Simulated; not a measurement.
Runs of the program on CrN. It takes space group F-43m (No. 216, cubic). The conventional cell has a = 4.753 Å, b = 4.753 Å, c = 4.753 Å, α = 90.00°, β = 90.00°, γ = 90.00°. Cr (site symmetry -43m) is surrounded by 4 N at 2.06 Å. Around N (site symmetry -43m) lie 4 Cr at 2.06 Å. The cell comes from a database or a generator and needn't be the stable form of this composition.

```tsv
task	level	cell	points for each segment of the path	gap on the mesh (eV)	pressure (GPa)	moment (μB)	relaxed volume (Å³/atom)
single point	PBEsol0	as given	-	none	(a)	3.00	-
relaxation of cell and atoms	PBEsol0	relaxed	-	none	0.0	3.00	11.11
band structure	HSE03	as given	4	none	-21.6	3.00	-
relaxation of cell and atoms	HSE03	relaxed	-	none	0.0	(b)	10.56
```

Alike in all rows: potentials or basis built-in PAW; spin collinear, ferromagnetic start; k mesh 5 × 5 × 5; cutoff (eV) 420; smearing fermi-dirac 0.05 eV; the mesh is coarse, so values aren't converged.

Question: Estimate the missing entries.

Answer: (a) -25.4; (b) 2.20.

Caveats: all runs use coarse meshes; the magnetic or orbital state may not be the lowest; a cell with one magnetic atom can't hold antiferromagnetic order, which such compounds often take; the PAW data sets come from PBE, with cores solved anew for the run's functional, which leaves a small shift of forces and pressure; so large a pressure means that the cell lies far from this level's equilibrium, or that cutoff or potentials fall short (some runs); the thresholds are loose for stress (some runs); the volume moved by over 15 % (some runs); the plane-wave basis is chosen anew once the cell has moved, so the energies of steps on either side of that aren't comparable (some runs).

A gap of «none» marks a metal or a gap under the smearing width.

Wall times with 2 atoms in the input: PBEsol0 single point, 30 s on 2 threads; PBEsol0 cell relaxation, 85 s on one NVIDIA H100 GPU, with 2 threads; HSE03 cell relaxation, 1.7 min on one NVIDIA H100 GPU, with 2 threads; HSE03 band structure, 4 min on 2 threads. They ran on 2 threads of various AMD EPYC, Arm Neoverse and Intel Xeon processors, plus one NVIDIA H100 GPU for 2 of the runs. This isn't a like-for-like benchmark. The hosts were shared, and the program was a development build.
